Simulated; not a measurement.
# Sc3In on several prototypes: a ranking of structure types by relaxed energy

Computed with the DFT code, driven from Python.

The script, `prototypes.py`:
```python
"""Relaxed energies of Sc3In in several structure types."""

import warnings

import dft as az
import numpy as np
import spglib


def reo3(a_site, b_site, a):
    return (
        az.Lattice.cubic(a)
        .space_group(221)
        .atom(a_site, (0, 0, 0))
        .atom(b_site, (0.5, 0, 0))
    )


def cu3au(first, second, a):
    return (
        az.Lattice.cubic(a)
        .space_group(221)
        .atom(first, (0, 0, 0))
        .atom(second, (0, 0.5, 0.5))
    )


def fe3al(A, B, a):
    return (
        az.Lattice.fcc(a)
        .space_group(225)
        .atom(A, (0, 0, 0))
        .atom(B, (0.5, 0.5, 0.5))
        .atom(B, (0.25, 0.25, 0.25))
        .primitive()
    )


def ground_state(name, crystal):
    calc = (
        crystal.calculation()
        .accuracy("medium")
        .scf(lower_state_search="off")
        .functional(az.Functional.R2SCAN)
        .eigensolver("auto")
        .basis(550)
        .kpoints(spacing=0.26)
        .occupations("fermi_dirac", width=0.1)
        .stress()
        .band_table()
    )
    calc = calc.relax(force_tolerance=0.01, max_steps=40, cell=True)
    return calc.run()


def volume_per_atom(outcome):
    return abs(np.linalg.det(outcome.lattice.cell_ang)) / len(outcome.lattice.sites)


def space_group(outcome):
    sites = outcome.report["lattice"]["sites"]
    kinds = sorted({site["symbol"] for site in sites})
    cell = (outcome.lattice.cell_ang, [site["position_frac"] for site in sites], [kinds.index(site["symbol"]) for site in sites])
    return spglib.get_spacegroup(cell, symprec=0.01)


def pressure_gpa(outcome):
    return float(np.trace(outcome.report["stress_gpa"]) / 3)

# starting lattice constants are rough guesses; the relaxation finds the rest
warnings.simplefilter("ignore", az.DeckWarning)

phases = {}
phases["ReO3"] = reo3("In", "Sc", 4.94)
phases["Cu3Au"] = cu3au("In", "Sc", 4.53)
phases["Fe3Al"] = fe3al("In", "Sc", 7.19)

done = {}
for name, crystal in phases.items():
    try:
        done[name] = ground_state(name, crystal)
    except az.NonConvergedError as error:
        print(name, "did not converge:", str(error)[:120])

energy = {name: o.report["energy_sigma0_ev"] / len(o.lattice.sites) for name, o in done.items()}
lowest = min(energy.values())
rows = [(name, len(o.lattice.sites), 1000 * (energy[name] - lowest), volume_per_atom(o), space_group(o), pressure_gpa(o)) for name, o in done.items()]
rows.sort(key=lambda row: row[2])
print("| phase | atoms | dE (meV/atom) | V (A^3/atom) | space group | P (GPa) |")
print("| --- | --- | --- | --- | --- | --- |")
for row in rows:
    print(f"| {row[0]} | {row[1]:d} | {row[2]:.1f} | {row[3]:.3f} | {row[4]} | {row[5]:.2f} |")
print("order:", " < ".join(row[0] for row in rows))
```

Running `python prototypes.py` prints:
```text
| phase | atoms | dE (meV/atom) | V (A^3/atom) | space group | P (GPa) |
| --- | --- | --- | --- | --- | --- |
| Cu3Au | 4 | 0.0 | 23.175 | Pm-3m (221) | -0.00 |
| Fe3Al | 4 | 118.2 | 23.156 | Fm-3m (225) | -0.00 |
| ReO3 | 4 | 1265.1 | 41.091 | Pm-3m (221) | 0.04 |
order: Cu3Au < Fe3Al < ReO3
```

These settings explore the input space; cutoff and mesh may be short of convergence. For the metals among these phases the mesh is modest: differences between phases can be off by up to 40 meV an atom. Pressure is positive in compression. The cells are built on prototypes, so most aren't the phase found in nature. Rows bear the name of their start, and a relaxation keeps or raises the symmetry. Differences under about 40 meV an atom lie within the error of mesh and functional. Run time: 2.3 min on 1 thread of Arm Neoverse V1, on a shared host, peak memory 0.91 GiB.

(Lines on the test bed's own set-up are left out of the output.)
